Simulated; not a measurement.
The calculation used DFT PBE, scalar-relativistic, plane waves, PAW. All cells share a 420 eV cutoff and Γ-centred k meshes spaced at most about 0.3 Å⁻¹ (about 0.25 or finer for metals, 2π included). No spin polarisation.

Each guess is relaxed in cell and atoms at zero pressure, on a coarse mesh first where it starts far from rest and then on a converged one. The steps can't lower the symmetry of the start, but it can rise. Energies are static (0 K, no zero-point motion).

Two unrelaxed guesses for Sc4GeSe:

A.

```xyz
6
Lattice="3.8484 0.0000 0.0000 0.0000 3.8484 0.0000 0.0000 0.0000 6.6333" Properties=species:S:1:pos:R:3 pbc="T T T"
Sc    1.9242    0.0000    0.0000
Sc    0.0000    1.9242    0.0000
Sc    0.0000    0.0000    1.8374
Sc    0.0000    0.0000    4.7959
Ge    0.0000    0.0000    0.0000
Se    1.9242    1.9242    3.3166
```

B.

```xyz
6
Lattice="-3.3813 3.3813 2.8737 3.3813 -3.3813 2.8737 3.3813 3.3813 -2.8737" Properties=species:S:1:pos:R:3 pbc="T T T"
Sc    2.2419    0.0000    0.0000
Sc    4.5207    0.0000    0.0000
Sc    0.0000    2.2419    0.0000
Sc    0.0000    4.5207    0.0000
Ge    0.0000    0.0000    2.8737
Se    0.0000    0.0000    0.0000
```

Task: Do they relax into the same structure? If not, which is lower?

Result: No. B ends lower, by 0.36 eV/atom. A: P4/mmm at 16.4 Å³/atom → P4/mmm at 32.4 Å³/atom; B: I4/mmm at 21.9 Å³/atom → I4/mmm at 28.3 Å³/atom. Counting Ge or Se atoms around Sc (for each partner element, those within 1.25 times its shortest distance or 1.15 times the sum of covalent radii, where it is the nearest in units of that sum or under 1.3; a plus sign parts groups by distance over the sum of covalent radii; a slash parts the counts of unlike sites), the end of A has Sc 2/1+4 and the end of B has Sc 1+2+2. End of A. Conventional cell: a = 4.913 Å, c = 8.049 Å. Around Sc on a site of symmetry mmm lie 2 Ge at 2.46 Å and 8 Sc at 3.47–3.56 Å; Ge has 6 Sc at 2.46–2.57 Å; Se has 8 Sc at 3.76 Å; 1 more site not described. End of B. Conventional cell: a = 8.028 Å, c = 5.273 Å. Sc is surrounded by 1 Se at 2.56 Å, 1 Sc at 2.91 Å, 4 Sc at 3.35 Å and 2 Sc at 3.62 Å; around Ge lie 2 Se at 2.64 Å; around Se lie 4 Sc at 2.56 Å and 2 Ge at 2.64 Å.

Ends held by symmetry can be saddle points. Neither end is the lowest form computed: that has space group I422 (No. 97) and lies 0.87 eV/atom below the better end. Even the lowest of the cells shown lies +0.14 eV/atom against the elements. Some structure types and database cells were kept out of the candidates from the start, so a known form may be missing.
